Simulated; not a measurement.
Start of a relaxation of SiGe:

```
Si Ge
1.0
     2.76762    0.00000    0.00000
    -1.38381    2.39683    0.00000
     0.00000    0.00000    5.19791
Si Ge
1 1
Cartesian
  0.0000 0.0000 2.5990
  0.0000 0.0000 0.0000
```

Theory: DFT PBE, scalar-relativistic, plane waves, PAW. Cutoff 420 eV, Gaussian smearing, Γ-centred meshes. Cell and atoms relax on a converged mesh. In metals the finer mesh still leaves noise of several meV/atom or more. The steps can't lower the symmetry of their start. No spin polarisation.

A guess keeps its type if space group and coordination stay and the shape of the cell changes little (axis ratios within about 15 %, angles within 6°); the volume may change.

Question: Will the relaxed cell still be of the starting type?

Answer: It keeps its type. The symmetry stays P6/mmm (No. 191). The volume per atom shrinks by 0.6 %, from 17.2 to 17.1 Å³. The shortest distance goes from 2.60 Å (Si–Ge) to 2.58 Å (Si–Ge). The ratio c/a of the conventional cell changes by a factor of 0.99. Counting neighbours within 15 % of an atom's shortest distance, the start has Ge 8, Si 8 and the end Ge 8, Si 8.

The last run used a 24×24×12 mesh (in the run's order of axes) for its 2-atom cell and Gaussian smearing of 0.10 eV. A structure relaxed within its symmetry needn't be a true minimum.

Wall times with 2 atoms in the input, where recorded: PBE single point, 0.81 s; PBE cell relaxation, 32 s. They ran on one thread of Intel Xeon Platinum 8488C (Sapphire Rapids). Launch command: `dft run input.yaml --threads 1 --pin off --max-ram 2560MiB --backend cpu --events-out ev --progress --plain --runs-dir out`. Each time covers all that its run computed. The hosts were shared with other jobs. The program was a development build.
